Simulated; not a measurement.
The system is MnCl2.

```xyz
6
Lattice="6.3274 3.1637 3.1637 3.1637 6.3274 3.1637 3.1637 3.1637 6.3274" Properties=species:S:1:pos:R:3 pbc="T T T"
Mn    0.0000    0.0000    0.0000
Mn    6.3274    6.3274    6.3274
Cl    1.5819    1.5819    1.5819
Cl    7.9093    7.9093    7.9093
Cl    4.7456    4.7456    4.7456
Cl   11.0730   11.0730   11.0730
```

The cell comes from a database or a generator and needn't be the stable form of this composition.

The cell isn't the ideal one: another cell of the same crystal, with 6 atoms.

Program: an electronic-structure code. Alike in all runs: task single point; potentials or basis built-in PAW; cell another cell of the same crystal, with 6 atoms; k mesh 5 × 5 × 5; smearing gaussian 0.05 eV.

Order these runs on this cell by their pressure, lowest first.
A. level r2SCAN+U; spin collinear, antiferromagnetic start; U Mn d U = 6 eV; cutoff (eV) 500; hubbard projectors ortho-atomic (the default); double counting fll (the default)
B. level PBEsol+U; spin collinear, antiferromagnetic start; U Mn d U = 5 eV; cutoff (eV) 420; hubbard projectors ortho-atomic (the default); double counting fll (the default)
C. level PBEsol; spin collinear, ferrimagnetic start; cutoff (eV) 420

C (-2.4 GPa), B (0.2 GPa), A (2.8 GPa).

Caveats: the PAW data sets come from PBE, with cores solved anew for the run's functional, which leaves a small shift of forces and pressure; the magnetic or orbital state may not be the lowest (some runs).

Wall times with 6 atoms in the input: PBEsol+U single point, 9.6 s; PBEsol single point, 9.7 s; r2SCAN+U single point, 17 s. They ran on 2 threads of Arm Neoverse V1. Launch command: `dft run input.yaml --threads 2 --pin off --max-ram 5632MiB --backend cpu --events-out ev --progress --plain --runs-dir out`. The times give a sense of scale, and aren't a controlled comparison. The hosts were shared with other jobs. The program was a development build.
